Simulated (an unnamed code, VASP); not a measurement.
# Two plane-wave programs on Si

Contents of INCAR:

```
PREC     = Accurate       # precision mode
ENCUT    = 600            # plane-wave cutoff, eV
EDIFF    = 1E-6           # SCF threshold, eV
ISMEAR   = 0              # smearing method
SIGMA    = 0.1            # smearing width, eV
LREAL    = False          # projectors in reciprocal space
LASPH    = True           # aspherical terms in the spheres
NELM     = 100            # most SCF steps
ALGO     = Normal         # electronic algorithm
ISIF     = 3              # what is computed and relaxed
LWAVE    = False          # write WAVECAR
LCHARG   = False          # write CHGCAR
GGA      = PS             # functional
IBRION   = 2              # ionic algorithm
NSW      = 90             # ionic steps
EDIFFG   = -0.04          # ionic threshold
```

KPOINTS

```
regular mesh
0
Gamma
  6 6 6
```

POSCAR

```
Si
1.0
    1.6307939429      0.9415393220      2.1058917397
   -1.6307939429      0.9415393220      2.1058917397
    0.0000000000     -1.8830786438      2.1058917397
Si
1
Direct
    0.0000000000      0.0000000000      0.0000000000
```

Input for the unnamed code:

```yaml
crystal:
  lattice:
    - [1.6307939429, 0.941539322, 2.1058917397]
    - [-1.6307939429, 0.941539322, 2.1058917397]
    - [0.0, -1.8830786438, 2.1058917397]
  atoms:
    - { symbol: Si, position: [0.0, 0.0, 0.0] }
basis:
  ecutwfc: 420
kpoints:
  mp_grid: { grid: [6, 6, 6] }
hamiltonian:
  xc: pbesol
scf:
  occupations: { method: gaussian, width: 0.1 }
  lower_state_search: "off"
output:
  forces: true
  stress: true
  eigenvalues: true
relax:
  adjacent_minimum: "off"
  f_tol: 0.04
  max_steps: 70
  cell: { stress_tol: 0.4 }
```

Alike in both runs: task relaxation of cell and atoms; functional PBEsol; k mesh 6 × 6 × 6; occupations gaussian, width 0.1 eV; no spin polarisation.

|  | VASP | unnamed code |
| --- | --- | --- |
| version | VASP 6.6.1 | unnamed code |
| potentials or method | VASP PAW PBE potentials, release 64 (Si) | scalar-relativistic, plane waves, PAW |
| plane-wave cutoff (eV) | 600 | 420 |
| valence electrons in the cell | 4 | 4 |

The unnamed code gave:

| Item | Value |
| --- | --- |
| gap on the k mesh at the Fermi level, each at its own relaxed structure (eV) | none |
| relaxed volume (Å³/atom) | 14.54 |
| relaxed cell length with the largest relative difference (Å) | 2.545 |
| energy change over the relaxation (meV/atom) | -314 |

Question: Which values does VASP return?

Answer: gap on the k mesh at the Fermi level, each at its own relaxed structure (eV): none; relaxed volume (Å³/atom): 14.58; relaxed cell length with the largest relative difference (Å): 2.547; energy change over the relaxation (meV/atom): -311.

A gap of «none» marks a metal or a gap that the smearing closes.

Caveats: the k mesh is coarse (spacing up to 0.41 Å⁻¹), so the values aren't converged; the volume moved by over 15 %; the PAW data sets were made with another functional, which shifts forces and pressure a little (VASP).
